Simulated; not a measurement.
**Structures of ZnH4Pt: which is lowest?**

Plane-wave DFT with scalar-relativistic PAW potentials, cutoff 420 eV, Γ-centred meshes chosen by cell and gap, Gaussian smearing with energies taken to zero width. Every cell was relaxed (cell and atoms) in a run of its own, within the symmetry of its start. Functional: PBE.

Relaxed structures (starts from databases or built by putting these elements on another compound's sites):
A. I4_1/amd, 12 atoms in the computed cell, a = 6.924 Å, c = 5.066 Å; sites (symmetry × multiplicity) Zn -4m2 × 4, H .m. × 16, Pt -4m2 × 4; start: built
B. P4/mmm, 6 atoms in the computed cell, a = 3.021 Å, c = 6.546 Å; sites (symmetry × multiplicity) Zn 4/mmm × 1, H 4mm × 2 + mmm. × 2, Pt 4/mmm × 1; start: built

Task: Rank them by energy. Could pressure change the order?

Result:
| structure | group | E − E(lowest) (meV/atom) | V (Å³/atom) | gap on mesh (eV) |
| --- | --- | --- | --- | --- |
| A | I4_1/amd | 0.0 | 10.12 | 0.00 |
| B | P4/mmm | 367 | 9.95 | 0.00 |

A is lowest, 367 meV/atom under B. The two lowest differ in volume by under 3 %, too little for a first-order estimate of what pressure does to that pair (other pairs aren't weighed here); with rigid cells even 3 % in favour of the higher one would need about 194 GPa. Other structures may lie lower than all of these, and vibrations aren't counted.

Spin-orbit coupling is left out, which matters for the bands of heavy elements.

Timing: of two timed runs behind this (PBE cell relaxation; inputs of 6 to 12 atoms), the shorter took 45 s of wall time and the longer 8.2 min, on one thread of AMD EPYC (Zen 3) or Arm Neoverse V1. Launch command: `dft run input.yaml --threads 1 --pin off --max-ram 2560MiB --backend cpu --events-out ev --progress --plain --runs-dir out`. The hosts were shared with other jobs. The program was a development build.
